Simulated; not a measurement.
All numbers below come from DFT PBE, scalar-relativistic, plane waves, PAW. Several structures of Ca₃Sn₃N₂ were relaxed, and the powder pattern of one of them was computed from 10° to 70° in 2θ (λ = 1.5406 Å; lines under 1 % are left out).

Cu Kα1 powder pattern (kinematic, no thermal factors).
| 2θ (°) | relative intensity |
| --- | --- |
| 11.04 | 6 |
| 16.59 | 2 |
| 22.18 | 4 |
| 27.82 | 1 |
| 29.08 | 17 |
| 30.67 | 100 |
| 33.18 | 22 |
| 33.54 | 22 |
| 36.43 | 76 |
| 39.34 | 6 |
| 40.27 | 12 |
| 44.59 | 5 |
| 45.25 | 2 |
| 50.52 | 30 |
| 50.87 | 6 |
| 54.37 | 18 |
| 55.82 | 2 |
| 59.36 | 2 |
| 59.74 | 5 |
| 60.28 | 14 |
| 61.79 | 4 |
| 62.01 | 21 |
| 63.88 | 13 |
| 65.41 | 9 |
| 65.85 | 7 |
| 66.50 | 3 |
| 69.64 | 1 |

Question: Which structure gives it?
A.

```cif
data_structure
_symmetry_space_group_name_H-M 'Pmmm'
_symmetry_Int_Tables_number 47
_cell_length_a 5.2879
_cell_length_b 5.3661
_cell_length_c 7.2787
_cell_angle_alpha 90.000
_cell_angle_beta 90.000
_cell_angle_gamma 90.000
_cell_volume 206.53
loop_
_atom_site_label
_atom_site_type_symbol
_atom_site_symmetry_multiplicity
_atom_site_Wyckoff_symbol
_atom_site_fract_x
_atom_site_fract_y
_atom_site_fract_z
_atom_site_occupancy
Ca1 Ca 1 g 0.00000 0.50000 0.50000 1
Ca2 Ca 1 b 0.50000 0.00000 0.00000 1
Ca3 Ca 1 d 0.50000 0.00000 0.50000 1
Sn1 Sn 2 t 0.50000 0.50000 0.75093 1
Sn2 Sn 1 e 0.00000 0.50000 0.00000 1
N1 N 2 q 0.00000 0.00000 0.58259 1
```

B.

```cif
data_structure
_symmetry_space_group_name_H-M 'P-3m1'
_symmetry_Int_Tables_number 164
_cell_length_a 3.6099
_cell_length_b 3.6099
_cell_length_c 16.0190
_cell_angle_alpha 90.000
_cell_angle_beta 90.000
_cell_angle_gamma 120.000
_cell_volume 180.79
loop_
_atom_site_label
_atom_site_type_symbol
_atom_site_symmetry_multiplicity
_atom_site_Wyckoff_symbol
_atom_site_fract_x
_atom_site_fract_y
_atom_site_fract_z
_atom_site_occupancy
Ca1 Ca 1 a 0.00000 0.00000 0.00000 1
Ca2 Ca 2 d 0.66667 0.33333 0.16297 1
Sn1 Sn 2 d 0.33333 0.66667 0.34976 1
Sn2 Sn 1 b 0.00000 0.00000 0.50000 1
N1 N 2 d 0.66667 0.33333 0.90254 1
```

C.

```cif
data_structure
_symmetry_space_group_name_H-M 'P4/mmm'
_symmetry_Int_Tables_number 123
_cell_length_a 3.6773
_cell_length_b 3.6773
_cell_length_c 13.2456
_cell_angle_alpha 90.000
_cell_angle_beta 90.000
_cell_angle_gamma 90.000
_cell_volume 179.12
loop_
_atom_site_label
_atom_site_type_symbol
_atom_site_symmetry_multiplicity
_atom_site_Wyckoff_symbol
_atom_site_fract_x
_atom_site_fract_y
_atom_site_fract_z
_atom_site_occupancy
Ca1 Ca 1 a 0.00000 0.00000 0.00000 1
Ca2 Ca 2 h 0.50000 0.50000 0.81388 1
Sn1 Sn 2 g 0.00000 0.00000 0.65554 1
Sn2 Sn 1 d 0.50000 0.50000 0.50000 1
N1 N 2 g 0.00000 0.00000 0.81980 1
```

Answer: B. Its strongest line, at 2θ = 30.67°, has d = λ/(2 sin θ) = 2.912 Å and is the (1 0 2) reflection of the conventional P-3m1 cell with a = 3.610 Å, c = 16.019 Å. The others have their strongest lines at 34.2° (A); 31.6° (C).

The cells needn't be stable.
